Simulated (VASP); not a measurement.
**CaB4: single point with PBE**

The system is CaB4.

```
Ca B
1.0
    -3.08432    3.08432    1.44485
     3.08432   -3.08432    1.44485
     3.08432    3.08432   -1.44485
Ca B
1 4
Direct
  0.00000 0.00000 0.00000
  0.50000 0.13656 0.63656
  0.13656 0.50000 0.63656
  0.50000 0.86344 0.36344
  0.86344 0.50000 0.36344
```

The cell was built by a generator and needn't be a form met in nature.

The cell isn't the ideal one: species swapped into the ScAg4 type (I4/m, No. 87).

| Item | Value |
| --- | --- |
| Program | VASP 6.6.1 |
| Task | single point |
| Functional | PBE |
| Potentials or basis | VASP PAW PBE potentials, release 64 (Ca_sv, B) |
| Cutoff | 520 eV |
| k mesh | 14 × 14 × 14 |
| Occupations | gaussian, width 0.1 eV |
| Spin | no spin polarisation |
| Dipole correction | no |
| Further INCAR settings | ALGO = Fast; EDIFF = 1e-07; NBANDS = 19 |

The pressure is 0.2 GPa, the largest force is 0.006 eV/Å and the band gap on the k mesh is none (metal or under the smearing width).

Forces on the atoms (eV/Å):
```
Ca   0.000  0.000  0.000
B    0.006  0.000  0.000
B    0.000  0.006  0.000
B   -0.006  0.000  0.000
B    0.000 -0.006  0.000
```

Levels at points of the mesh, in eV from the Fermi level:
```
           k point  band 7  band 8  band 9  band 10  band 11  band 12  band 13  band 14  band 15  band 16
(0.00, 0.00, 0.00)   -5.95   -4.88   -3.95    -3.22    -0.88     2.72     3.25     3.25     3.50     3.79
(0.50, 0.00, 0.00)   -4.88   -4.51   -3.52    -2.98    -1.56     0.46     2.89     2.96     4.11     4.78
(0.50, 0.50, 0.00)   -6.19   -4.07   -3.31    -0.69     0.21     0.41     3.08     3.98     4.25     4.47
(0.50, 0.50, 0.50)   -7.39   -4.09   -3.05    -1.42     0.88     1.73     4.35     4.36     4.36     4.82
```

Wall time 5.5 min on 1 thread of AMD EPYC 9R14 (Zen 4), on a shared host, peak memory 0.36 GiB.
